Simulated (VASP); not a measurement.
Write the native input for VASP 6.6.1 that does the following.

| Quantity | Value |
| --- | --- |
| Task | relaxation of cell and atoms |
| Functional | PBE |
| Potentials or basis | VASP PAW PBE potentials, release 64 (Al, Ga_d, N) |
| Cutoff | 520 eV |
| k mesh | 4 × 4 × 2 |
| Occupations | gaussian, width 0.15 eV |
| Spin | no spin polarisation |
| Further INCAR settings | PREC = Normal; ALGO = Fast; EDIFF = 0.0001; IBRION = 2; EDIFFG = -0.08; NSW = 24; ISIF = 3 |

The structure of Al2GaN3 lies in POSCAR:

```
Al2GaN3
1.0
    3.8551932800      0.0000000000      0.0000000000
   -1.9275966400      3.3386953200      0.0000000000
    0.0000000000      0.0000000000      6.6447206700
Al Ga N
2 1 3
Direct
    0.0000000000      0.0000000000      0.7035084000
    0.0000000000      0.0000000000      0.2964916000
    0.0000000000      0.0000000000      0.0000000000
    0.5000000000      0.0000000000      0.0000000000
    0.0000000000      0.5000000000      0.0000000000
    0.5000000000      0.5000000000      0.0000000000
```

The cell was built by a generator and needn't be a form met in nature.

The input as run:

INCAR

```
SYSTEM = Al2GaN3
PREC = Normal
ENCUT = 520
EDIFF = 1E-4
ISMEAR = 0
SIGMA = 0.15
LREAL = .False.
LASPH = .True.
NELM = 60
ALGO = Fast
ISIF = 3
LWAVE = .False.
LCHARG = .False.
GGA = PE
IBRION = 2
NSW = 24
EDIFFG = -0.08
KPAR = 2
```

KPOINTS

```
regular mesh
0
Gamma
  4 4 2
  0 0 0
```

Potentials or basis: VASP PAW PBE potentials, release 64 (Al, Ga_d, N).

Command:

```sh
$ cat potpaw_PBE.64/Al/POTCAR potpaw_PBE.64/Ga_d/POTCAR potpaw_PBE.64/N/POTCAR > POTCAR
$ mpirun -np 2 vasp_std > vasp.out
```

It gave:

The relaxed volume is 19.28 Å³/atom and the relaxed cell is a = 4.146 Å, b = 4.146 Å, c = 7.769 Å, α = 90.00°, β = 90.00°, γ = 120.00°. The space group after relaxing (to 0.05 Å) is P6/mmm (No. 191). The energy gained by relaxing is 805.9 meV/atom. The ionic steps are 7. The pressure after relaxing is 0.0 GPa and the largest force after relaxing is 0.041 eV/Å. The band gap on the k mesh is none (metal or under the smearing width).

Caveat: the k mesh is coarse (spacing up to 0.47 Å⁻¹), so the values aren't converged; the volume moved by over 15 % at a fixed basis, so the end points are rough; the relaxation stopped at a loose force limit of 0.08 eV/Å, so its end isn't a converged minimum.

It took 53 s on 2 MPI ranks on Intel(R) Xeon(R) Platinum 8259CL CPU @ 2.50GHz (Skylake/Cascade Lake) (shared host), peak memory 0.15 GiB a rank.
